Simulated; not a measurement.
**Two states of VO**

```xyz
4
Lattice="2.1827 2.1827 0.0000 -2.1827 2.1827 0.0000 0.0000 0.0000 4.3653" Properties=species:S:1:pos:R:3 pbc="T T T"
V     0.0000    0.0000    0.0000
V     0.0000    2.1827    2.1827
O     0.0000    0.0000    2.1827
O     0.0000    2.1827    0.0000
```

Method: PBE; PAW, plane waves to 420 eV, 7×7×5 Γ-centred mesh, fermi-dirac occupations (width 0.0276 eV), atoms fixed.

State A: V1 down, V2 up (collinear spin). State B: V1 up, V2 up (collinear spin).

Which state is lower, and how do they differ?

State A is lower by 162.9 meV an atom at zero smearing; in free energy at this smearing B lies +161.9 meV an atom from A.

```tsv
state	free energy (meV/atom)	largest moment in a small sphere (μB)	net moment (μB/cell)	gap on mesh (eV)	pressure (GPa)	largest force (eV/Å)
A	0.0	1.94	0.00	metal	-9.1	0.00
B	161.9	1.79	4.63	metal	-8.7	0.00
```

Origin: a known structure type with other elements, at an estimated volume, so it need not be a known compound. Caveats: semilocal functionals often miss the gap of such magnets.

Cost: of two timed runs behind this (inputs of 4 atoms), the shorter took 70 s of wall time and the longer 4.7 min, on one thread (processor not recorded). Launch command: `dft run input.yaml --threads 1 --pin off --max-ram 2560MiB --backend cpu --events-out ev --progress --plain --runs-dir out`. The program was a development build.
